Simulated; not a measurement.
**C2N: competing structures**

Theory: DFT PBE, scalar-relativistic, plane waves, PAW. All cells share a 420 eV cutoff and Γ-centred k meshes spaced at most about 0.3 Å⁻¹ (about 0.25 or finer for metals, 2π included). Spin is collinear in cells that carry moments; the others ran without spin or lost their moments.

Formation energies are uncorrected and refer to the elements' standard structures at the same level (N₂ as a molecule).

All energies are static (0 K, no zero-point motion). Only the structures computed here compete, so a lower one can exist. Weakly bound directions are ill-defined at this level, which has no dispersion term (P6_3/mmc, P-3m1, P6/mmm, P4/nmm), and this can change margins and order among such cells. Kohn–Sham gaps at this level usually fall short of measured ones. In Fm-3m an odd number of electrons in the primitive cell allows no gap without spin; a larger cell or a magnetic state could open one. The reference form of C is held partly by dispersion forces, which this level lacks. Another magnetic order may lie lower.

Invented guesses were relaxed alike, and ends that match in structure, energy and magnetic state were merged. ΔE counts from the first row. Coordination counts N atoms around C (those within 1.25 times the shortest such distance or 1.15 times the sum of covalent radii, 1.27 where that leaves under three; a plus sign parts nearer from farther groups; the shortest distance is added where it exceeds 1.18 times the sum of covalent radii; a slash parts the counts of unlike sites). The ends were matched against large subsets of the Crystallography Open Database and the Materials Project, so a missing match doesn't prove that a structure is unreported.

```tsv
#	reached from	type and space group	atoms	Å³/atom	coordination	ΔE (meV/atom)	gap on mesh (eV)	moments	in databases
1	4-, 5-connected net, elements by coordination	P-1 (No. 2)	6	6.3	C 1/2	0	0.40	none	no match
2	Pr2Tl type (P6_3/mmc)	P6_3/mmc (No. 194)	6	15.9	C 2/6+6 from 3.9 Å	346	0.00	none	no match
3	Te2Mo type (P-3m1)	P-3m1 (No. 164)	6	13.5	C 3/3 from 2.5 Å	951	0.00	none	no match
4	LaGa2 type (P6/mmm)	P6/mmm (No. 191)	3	12.2	C 6+6 from 3.9 Å	1028	0.00	parallel, 0.9 μB	no match
5	YTe2 type (P4/nmm)	P4/nmm (No. 129)	6	8.2	C 1+4/4+8 from 3.6 Å	1883	0.00	none	no match
6	Pb2O type (Pn-3m)	cuprite, Pn-3m (No. 224)	6	6.7	C 2	2614	0.00	none	no match
7	Ga2Pt type (Fm-3m)	anti-fluorite, Fm-3m (No. 225)	3	8.3	C 4 from 2.0 Å	3612	0.00	none	no match
```

The lowest: Space group P-1 (No. 2), triclinic, a = 2.634 Å, b = 3.655 Å, c = 4.410 Å, α = 79.3°, β = 73.8°, γ = 68.9°. Around C on its first site lie 2 N at 1.45–1.46 Å and 2 C at 1.60 Å; C on its second site has 1 N at 1.44 Å and 3 C at 1.52–1.60 Å; N has 3 C at 1.44–1.46 Å. Its energy over the elements is +0.673 eV/atom. A positive value: parting into the elements would lower its energy. An observed structure of this formula, if there is one, may be missing.

```
C N
1.0
     2.63426    0.00000    0.00000
     1.31590    3.40963    0.00000
     1.22944    0.40374    4.21575
C N
4 2
Direct
  0.99442 0.22266 0.80677
  0.44111 0.44948 0.67873
  0.55889 0.55052 0.32127
  0.00558 0.77734 0.19323
  0.14291 0.79721 0.84634
  0.85709 0.20279 0.15366
```

The second: Space group P6_3/mmc (No. 194), hexagonal, a = 6.638 Å, c = 2.494 Å. Around C on a site of symmetry -6m2 lie 2 N at 1.25 Å; C on a site of symmetry -3m has 2 C at 1.25 Å; N is surrounded by 2 C at 1.25 Å. Counting N atoms around C, the first has C 1/2 and the second has C 2/6+6 from 3.9 Å. The first and the second both hold C–C chains. Cells relaxed within their symmetry can be saddle points.

Space group P6_3/mmc (No. 194). a = 6.638 Å, b = 6.638 Å, c = 2.494 Å, α = 90.00°, β = 90.00°, γ = 120.00°
```json
{"atom": "C", "site": "2d", "symmetry": "-6m2", "x": "0.6667", "y": "0.3333", "z": "0.2500"}
{"atom": "C", "site": "2a", "symmetry": "-3m.", "x": "0.0000", "y": "0.0000", "z": "0.0000"}
{"atom": "N", "site": "2c", "symmetry": "-6m2", "x": "0.6667", "y": "0.3333", "z": "0.7500"}
```

Some types were kept out of the candidates beforehand, so the set may lack a known form.
